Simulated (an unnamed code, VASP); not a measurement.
**Cd in VASP and in the unnamed code**

File INCAR:

```
PREC = Accurate
ENCUT = 600
EDIFF = 1E-6
ISMEAR = 0
SIGMA = 0.1
LREAL = F
LASPH = T
NELM = 80
ALGO = Normal
ISIF = 3
LWAVE = F
LCHARG = F
GGA = PE
IBRION = 2
NSW = 90
EDIFFG = -0.04
```

KPOINTS

```
regular mesh
0
Gamma
  8 6 4
```

File POSCAR:

```
Cd
1.0
    2.4895367600      0.0000000000      0.0000000000
    0.0000000000      2.6078128200      0.0000000000
    0.0000000000      0.0000000000      6.1122773000
Cd
1
Direct
    0.5000000000      0.5000000000      0.5000000000
```

Input for the unnamed code:

```yaml
crystal:
  lattice:
    - [2.48953676, 0.0, 0.0]
    - [0.0, 2.60781282, 0.0]
    - [0.0, 0.0, 6.1122773]
  atoms:
    - { symbol: Cd, position: [0.5, 0.5, 0.5] }
basis:
  ecutwfc: 420
kpoints:
  mp_grid: { grid: [8, 6, 4] }
hamiltonian:
  xc: pbe
scf:
  occupations: { method: gaussian, width: 0.1 }
  lower_state_search: "off"
output:
  forces: true
  stress: true
  eigenvalues: true
relax:
  adjacent_minimum: "off"
  f_tol: 0.04
  max_steps: 70
  cell: { stress_tol: 0.4 }
```

Alike in both runs: task relaxation of cell and atoms; functional PBE; k mesh 8 × 6 × 4; occupations gaussian, width 0.1 eV; no spin polarisation.

|  | VASP | unnamed code |
| --- | --- | --- |
| version | VASP 6.6.1 | unnamed code |
| potentials or method | VASP PAW PBE potentials, release 64 (Cd) | scalar-relativistic, plane waves, PAW |
| plane-wave cutoff (eV) | 600 | 420 |
| valence electrons in the cell | 12 | 20 |

|  | VASP | unnamed code | unnamed code less VASP |
| --- | --- | --- | --- |
| gap on the k mesh at the Fermi level, each at its own relaxed structure (eV) | none | none | - |
| relaxed volume (Å³/atom) | 27.56 | 27.31 | -0.252 |
| relaxed cell length with the largest relative difference (Å) | 2.976 | 2.959 | -0.0170 |
| energy change over the relaxation (meV/atom) | -790 | -764 | +25.7 |

A gap of «none» marks a metal or a gap that the smearing closes. The two sets of potentials don't hold the same shells in valence.

Caveats: the k mesh is coarse (spacing up to 0.40 Å⁻¹), so the values aren't converged; the volume moved by over 15 % (VASP).

Run times:

- unnamed code: 65 s of wall time on 1 thread of an Intel Xeon at 2.5 GHz (Skylake/Cascade Lake), started by `dft run input.yaml --threads 1 --pin off --max-ram 2560MiB --backend cpu --events-out ev --progress --plain --runs-dir out`.

Each time is that of a single run on a host shared with other jobs, which can slow it. The unnamed code's time covers its whole relaxation, of 20 steps. The unnamed code was a development build.
